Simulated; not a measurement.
Theory: DFT PBE, scalar-relativistic, plane waves, PAW. All cells share a 420 eV cutoff and Γ-centred k meshes spaced at most about 0.3 Å⁻¹ (about 0.25 or finer for metals, 2π included). No spin polarisation.

Temperature and zero-point effects are left out.

Two forms of Zn3O were relaxed alike.

A.

```
Zn O
1.0
     5.13517    0.00000    0.00000
    -2.56759    4.44719    0.00000
     0.00000    0.00000    4.68186
Zn O
6 2
Cartesian
  1.7657 3.0583 1.0569
  -1.7657 3.0583 3.6249
  3.5315 0.0000 3.6249
  0.8019 1.3888 3.6249
  -0.8019 1.3888 1.0569
  1.6037 0.0000 1.0569
  2.5676 1.4824 2.3409
  0.0000 2.9648 2.3409
```

B.

```
Zn O
1.0
     3.09816    0.00000    0.00000
    -1.54908    2.68309    0.00000
     0.00000    0.00000    6.88604
Zn O
3 1
Direct
  0.00000 0.00000 0.06320
  0.33333 0.66667 0.64955
  0.66667 0.33333 0.36869
  0.33333 0.66667 0.92856
```

Problem. Which form is favoured at zero pressure, and by what margin per atom?

Solution. B is lower, by 120 meV/atom. A has space group P-31m (No. 162), 13.4 Å³/atom and no gap on its mesh; B has space group P3m1 (No. 156), 14.3 Å³/atom and no gap. Counting Zn atoms around O (those within 1.25 times the shortest such distance or 1.15 times the sum of covalent radii), A has O 6 and B has O 4. The lower one is the more open, so pressure narrows the difference. In A, around Zn lie 2 O at 2.19 Å and 4 Zn at 2.65–2.78 Å; around O lie 6 Zn at 2.19 Å. In B, Zn on its first site has 3 O at 2.01 Å and 3 Zn at 2.76 Å; Zn on its second site is surrounded by 1 O at 1.92 Å and 3 Zn at 2.63 Å; O has 4 Zn at 1.92–2.01 Å; 1 more site not described. Both come from invented guesses.

Cells relaxed within their symmetry can be saddle points.
